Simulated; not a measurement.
Theory: DFT PBE, scalar-relativistic, plane waves, PAW. All cells share a 420 eV cutoff and Γ-centred k meshes spaced at most about 0.3 Å⁻¹ (about 0.25 or finer for metals, 2π included). No spin polarisation.

Each guess is relaxed in cell and atoms at zero pressure, on a coarse mesh first where it starts far from rest and then on a converged one. The steps can't lower the symmetry of the start, but it can rise. Energies are static (0 K, no zero-point motion).

Two unrelaxed guesses for BaSbH₅:

Guess 1.

```cif
data_structure
_symmetry_space_group_name_H-M 'P4/mmm'
_symmetry_Int_Tables_number 123
_cell_length_a 3.8070
_cell_length_b 3.8070
_cell_length_c 6.6359
_cell_angle_alpha 90.000
_cell_angle_beta 90.000
_cell_angle_gamma 90.000
_cell_volume 96.18
loop_
_atom_site_label
_atom_site_type_symbol
_atom_site_symmetry_multiplicity
_atom_site_Wyckoff_symbol
_atom_site_fract_x
_atom_site_fract_y
_atom_site_fract_z
_atom_site_occupancy
Ba1 Ba 1 b 0.00000 0.00000 0.50000 1
Sb1 Sb 1 c 0.50000 0.50000 0.00000 1
H1 H 1 a 0.00000 0.00000 0.00000 1
H2 H 4 i 0.50000 0.00000 0.72113 1
```

Guess 2.

```cif
data_structure
_symmetry_space_group_name_H-M 'P4/mmm'
_symmetry_Int_Tables_number 123
_cell_length_a 3.7628
_cell_length_b 3.7628
_cell_length_c 6.6334
_cell_angle_alpha 90.000
_cell_angle_beta 90.000
_cell_angle_gamma 90.000
_cell_volume 93.92
loop_
_atom_site_label
_atom_site_type_symbol
_atom_site_symmetry_multiplicity
_atom_site_Wyckoff_symbol
_atom_site_fract_x
_atom_site_fract_y
_atom_site_fract_z
_atom_site_occupancy
Ba1 Ba 1 c 0.50000 0.50000 0.00000 1
Sb1 Sb 1 b 0.00000 0.00000 0.50000 1
H1 H 4 i 0.00000 0.50000 0.28575 1
H2 H 1 a 0.00000 0.00000 0.00000 1
```

Question: Do they relax into the same structure? If not, which is lower?

Answer: No. Guess 2 ends lower, by 176 meV/atom. Guess 1: P4/mmm at 13.7 Å³/atom → P4/mmm at 12.1 Å³/atom; Guess 2: P4/mmm at 13.4 Å³/atom → P4/mmm at 12.6 Å³/atom. Counting H or Sb atoms around Ba (for each partner element, those within 1.25 times its shortest distance or 1.15 times the sum of covalent radii, where it is the nearest in units of that sum or under 1.3), the end of guess 1 has Ba 18 and the end of guess 2 has Ba 20. End of guess 1. Conventional cell: a = 3.979 Å, c = 5.356 Å. Around Ba lie 10 H at 2.55–2.68 Å and 8 Sb at 3.88 Å; Sb is surrounded by 8 H at 2.27 Å, 4 H at 2.81 Å and 8 Ba at 3.88 Å; H on a site of symmetry 4/mmm has 8 H at 2.27 Å, 2 Ba at 2.68 Å and 4 Sb at 2.81 Å; 1 more site not described. End of guess 2. Conventional cell: a = 3.805 Å, c = 6.088 Å. Ba has 12 H at 2.69–2.72 Å, 4 Ba at 3.80 Å and 8 Sb at 4.06 Å; around Sb lie 8 H at 2.20 Å and 2 H at 3.04 Å; H on a site of symmetry 2mm is surrounded by 2 Sb at 2.20 Å, 1 H at 2.21 Å, 6 H at 2.69–2.72 Å and 2 Ba at 2.72 Å; 1 more site not described.

Ends held by symmetry can be saddle points. Even the lowest of the cells shown lies +0.11 eV/atom against the elements. Spin–orbit coupling, which can matter for Sb, is left out. With hydrogen, zero-point motion can shift such differences by 10 meV/atom or more. Some structure types and database cells were kept out of the candidates from the start, so a known form may be missing.
